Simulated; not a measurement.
# YbSn (CuAu type): other levels of theory at one geometry

Task: rerun one cell of YbSn (CuAu type) with changes to the functional and spin–orbit coupling, and weigh what each level gives against its time.

Program: an electronic-structure code. Level of theory: DFT at several levels, plane waves, PAW. These are calculated values, not measurements.

2 further runs of the same task are left out: 1 that didn't finish, 1 set aside as unsound or not needed.

## 1. The structure to begin with

It takes space group P4/mmm (No. 123, tetragonal). Conventional cell: a = 3.490 Å, b = 3.490 Å, c = 4.427 Å, α = 90.00°, β = 90.00°, γ = 90.00°. Yb (site symmetry 4/mmm) has 8 Sn at 3.32 Å and 4 Yb at 3.49 Å as nearest neighbours. Sn (site symmetry 4/mmm) has 8 Yb at 3.32 Å and 4 Sn at 3.49 Å as nearest neighbours.

Coordinates:

```
Yb Sn
1.0
     3.49033    0.00000    0.00000
     0.00000    3.49033    0.00000
     0.00000    0.00000    4.42691
Yb Sn
1 1
Direct
  0.00000 0.00000 0.00000
  0.50000 0.50000 0.50000
```

An earlier run at PBE left this cell at 26.965 Å³/atom and 0.00 GPa (10×10×8 mesh), no gap.

Levels to run: PBE+SOC; r²SCAN; PBEsol; LDA. Hardware: 2 threads of AMD EPYC 9R45 (Zen 5), shared host.

## 2. PBE+SOC

The input, input.yaml:

```yaml
crystal:
  lattice:
    - [3.490328496, 0.0, 0.0]
    - [0.0, 3.490328496, 0.0]
    - [0.0, 0.0, 4.4269145956]
  atoms:
    - { symbol: Yb, position: [0.0, 0.0, 0.0] }
    - { symbol: Sn, position: [0.5, 0.5, 0.5] }
basis:
  ecutwfc: 420
  ecutrho_ratio: 4
kpoints:
  mp_grid: { grid: [10, 10, 8] }
hamiltonian:
  xc: pbe
scf:
  occupations: { method: gaussian, width: 0.05 }
output:
  forces: true
  stress: true
  eigenvalues: true
  populations: true
  hubbard: { sites: [{ species: Yb, l: f }] }
  dos: { projected: true, de: 0.02 }
  write_density: true
  write_potential: true
  elf: true
  volumetric_format: npy
magnetization:
  noncollinear: true
  spin_orbit: true
```

Command:

```console
> dft run input.yaml --threads 2 --pin off --max-ram 2662MiB --backend cpu --events-out ev --progress --plain --runs-dir out
```

After this run come: r²SCAN; PBEsol; LDA.

What does the calculation give? Wanted: for each run, pressure.

**Answer**, as computed:

| level | mesh | gap on the mesh (eV) | pressure (GPa) | time |
| --- | --- | --- | --- | --- |
| PBE | 10×10×8 | metal | 0.0 | 7 s* |
| LDA | 10×10×8 | metal | -4.9 | 1.5 s |
| PBEsol | 10×10×8 | metal | -2.9 | 1.3 s |
| PBE+SOC | 10×10×8 | metal | -0.3 | 11 s* |
| r²SCAN | 10×10×8 | metal | -1.2 | 4.3 s |

Times are on 2 threads of AMD EPYC 9R45 (Zen 5), shared host. * Includes bands or densities of states.

The pressure runs from -4.9 GPa (LDA) to 0.0 GPa (PBE); a negative pressure means that level wants a smaller cell, a positive one a larger cell. Every level gives a metal. Total energies of different levels have different zeros and can't be compared.
